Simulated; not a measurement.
Computed with an electronic-structure code, DFT PBE, scalar-relativistic, plane waves, PAW. All cells share a 420 eV cutoff and Γ-centred k meshes spaced about 0.3 Å⁻¹ or finer (0.25 for metals, 2π included). No spin polarisation in the final relaxations.

These are static total energies at zero pressure. All come from trial cells, and lower structures may exist.

Problem. These unrelaxed guesses for SiBr₅ are each relaxed within their symmetry. Order them by the energy at which they end, lowest first.
A.

Space group P-43m (No. 215). a = 5.620 Å, b = 5.620 Å, c = 5.620 Å, α = 90.00°, β = 90.00°, γ = 90.00°
```json
{"atom": "Si", "site": "1a", "symmetry": "-43m", "x": "0.0000", "y": "0.0000", "z": "0.0000"}
{"atom": "Br", "site": "4e", "symmetry": ".3m", "x": "0.7740", "y": "0.7740", "z": "0.2260"}
{"atom": "Br", "site": "1b", "symmetry": "-43m", "x": "0.5000", "y": "0.5000", "z": "0.5000"}
```

B.

Space group P-3m1 (No. 164). a = 7.000 Å, b = 7.000 Å, c = 8.800 Å, α = 90.00°, β = 90.00°, γ = 120.00°
| atom | site | symmetry | x | y | z |
| --- | --- | --- | --- | --- | --- |
| Si | 2d | 3m. | 0.6667 | 0.3333 | 0.2530 |
| Br | 2c | 3m. | 0.0000 | 0.0000 | 0.1310 |
| Br | 6i | .m. | 0.4960 | 0.5040 | 0.1700 |
| Br | 2d | 3m. | 0.6667 | 0.3333 | 0.5030 |

Solution. B (ends in P-3m1, 0 meV/atom), A (ends in P-43m, 200 meV/atom).

Weakly bound directions are ill-defined at this level, which has no dispersion term (P-3m1, P-43m), and this can change margins and order among such cells. In P-43m an odd number of electrons in the primitive cell allows no gap without spin; a larger cell or a magnetic state could open one. A magnetic state wasn't ruled out in cells without spin, among them P-43m. Cells relaxed within their symmetry can be saddle points. Some candidate types were left out of the draw beforehand, so a known form may be missing.

Timing: 4 of the runs behind this (PBE cell relaxation; inputs of 6 to 12 atoms) took 28 s to 4.2 min of wall time each, on one thread of Intel Xeon at 2.5 GHz (Skylake/Cascade Lake). Launch command: `dft run input.yaml --threads 1 --pin off --max-ram 2560MiB --backend cpu --events-out ev --progress --plain --runs-dir out`. The hosts were shared with other jobs. The program was a development build.
